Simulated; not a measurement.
# KBr (CsCl type): a single-point run

The task is a single-point run on KBr (CsCl type). The structure is shown as the input types it.

Method: DFT, LDA, all-electron PAW with datasets made for the crystal, scalar-relativistic.

### 1 The starting structure

The structure is cubic, space group Pm-3m (No. 221). The conventional cell has a = 3.552 Å, b = 3.552 Å, c = 3.552 Å, α = 90.00°, β = 90.00°, γ = 90.00°. K (site symmetry m-3m) has 8 Br at 3.08 Å in its first shell of neighbours. Around Br (site symmetry m-3m) lie 8 K at 3.08 Å.

Coordinates:

```cif
data_structure
_symmetry_space_group_name_H-M 'P 1'
_symmetry_Int_Tables_number 1
_cell_length_a 3.5523
_cell_length_b 3.5523
_cell_length_c 3.5523
_cell_angle_alpha 90.000
_cell_angle_beta 90.000
_cell_angle_gamma 90.000
_cell_volume 44.83
loop_
_atom_site_label
_atom_site_type_symbol
_atom_site_fract_x
_atom_site_fract_y
_atom_site_fract_z
_atom_site_occupancy
K1 K 0.00000 0.00000 0.00000 1
Br1 Br 0.50000 0.50000 0.50000 1
```

### 2 The calculation

Input file input.yaml:

```yaml
crystal:
  lattice:
    - [3.5523435269, 0.0, 0.0]
    - [0.0, 3.5523435269, 0.0]
    - [0.0, 0.0, 3.5523435269]
  atoms:
    - { symbol: K, position: [0.0, 0.0, 0.0] }
    - { symbol: Br, position: [0.5, 0.5, 0.5] }
kpoints:
  mp_grid: { grid: [11, 11, 11] }
scf:
  occupations: { method: fermi_dirac, width: 0.1 }
  convergence: { dr2_threshold: 1.0e-20 }
  max_iter: 60
hamiltonian:
  xc: lda
  pseudopotentials: { kind: all_electron, datasets: crystal }
output:
  forces: true
  stress: true
  eigenvalues: true
```

The run is started by

```
> dft run input.yaml --threads 1 --pin off --max-ram 2048MiB --backend cpu --events-out ev --progress --plain --runs-dir out
```

What happens when this is run?

The run converged and reported no error, with warnings (crystal datasets made). That alone doesn't make the input a sound one.

The suspect setting: scf.convergence.dr2_threshold is 1.0e-20. The risk: threshold needlessly tight. Once met, so tight a threshold does no harm; it costs cycles.

To check: delete scf.convergence.dr2_threshold (the default then holds).

Time and hardware: of two timed runs behind this (inputs of 2 atoms), the shorter needed 4.5 s of wall time and the longer 8.5 s, on one thread of Arm Neoverse V1. The hosts were shared with other jobs. The program was a development build.
